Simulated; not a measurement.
**RbLuSe2 (NaFeO2 type): zero-pressure volume and bulk modulus with revPBE + D3(BJ)**

One table from this session's results is given with a row withheld; the runs are named, their logs left out.

Program: an electronic-structure code. Level of theory: DFT revPBE + D3(BJ), scalar-relativistic, plane waves, PAW. These are calculated values, not measurements.

2 further runs of the same task are left out: 1 that didn't finish, 1 set aside as unsound or not needed.

### Starting point

It takes space group R-3m (No. 166, trigonal). The conventional cell has a = 4.126 Å, b = 4.126 Å, c = 23.656 Å, α = 90.00°, β = 90.00°, γ = 120.00°. Rb (site symmetry -3m) is surrounded by 6 Se at 3.39 Å. Around Lu (site symmetry -3m) lie 6 Se at 2.84 Å. Se (site symmetry 3m) is surrounded by 3 Lu at 2.84 Å and 3 Rb at 3.39 Å.

Coordinates:

```
Rb Lu Se
1.0
     2.06285    1.19099    7.88543
    -2.06285    1.19099    7.88543
     0.00000   -2.38198    7.88543
Rb Lu Se
1 1 2
Direct
  0.50000 0.50000 0.50000
  0.00000 0.00000 0.00000
  0.26834 0.26834 0.26834
  0.73166 0.73166 0.73166
```

An earlier run on this cell at PBE gave 1.31 GPa at 29.060 Å³/atom (6×6×6 mesh), gap on the mesh 1.91 eV.

The first run:

input.yaml reads:

```yaml
crystal:
  lattice:
    - [2.0628525443, 1.1909884718, 7.885434327]
    - [-2.0628525443, 1.1909884718, 7.885434327]
    - [0.0, -2.3819769436, 7.885434327]
  atoms:
    - { symbol: Rb, position: [0.5, 0.5, 0.5] }
    - { symbol: Lu, position: [0.0, 0.0, 0.0] }
    - { symbol: Se, position: [0.2683437172, 0.2683437172, 0.2683437172] }
    - { symbol: Se, position: [0.7316562828, 0.7316562828, 0.7316562828] }
basis:
  ecutwfc: 420
  ecutrho_ratio: 4
kpoints:
  mp_grid: { grid: [6, 6, 6] }
hamiltonian:
  xc: revpbe
  dispersion: d3bj
scf:
  occupations: { method: gaussian, width: 0.05 }
output:
  forces: true
  stress: true
  eigenvalues: true
relax:
  f_tol: 0.02
  max_steps: 40
  cell: { stress_tol: 0.2, fix: [volume] }
```

The run is started by

```sh
> dft run input.yaml --threads 4 --pin off --max-ram 6144MiB --backend cpu --events-out ev --progress --plain --runs-dir out
```

Steps of the session up to this table: At the given cell; Stepping to 28.944 Å³/atom; Stepping to 28.635 Å³/atom; Volume × 0.98 of the new zero; Volume × 1.02 of the new zero; Volume × 0.96 of the new zero; Volume × 1.04 of the new zero.

One of the session's tables, all rows but one given; the rest of the session is left out.

It belongs to the step «Energy and pressure against volume». 

| volume (Å³/atom) | energy (meV/atom) | pressure (GPa) |
| --- | --- | --- |
| 27.490 | 6.12 | 1.78 |
| 28.062 | 1.47 | 0.84 |
| 28.635 | 0.00 | 0.00 |
| 29.208 | ? | ? |
| 29.780 | 5.32 | -1.44 |

**Question.** Estimate the row for volume (Å³/atom) = 29.208.

Worked estimate for «energy (meV/atom)». A straight line through the neighbours (28.635, 0.00) and (29.780, 5.32) gives 0.00 + (5.32 − 0.00) × (29.208 − 28.635) / (29.780 − 28.635) = 2.66; a parabola fitted to 3 rows on both sides gives 1.29.

**Answer.** energy (meV/atom): 1.38; pressure (GPa): -0.76. In «energy (meV/atom)» the line misses by +1.28 and the parabola by -0.09.

Time and hardware: 8 of the runs behind this (inputs of 4 atoms) needed 8.4 to 17 s of wall time each (median 11 s), on 4 threads of Arm Neoverse V1. For example: PBE fixed-volume relaxation, 17 s. The hosts were shared, and the program was a development build.
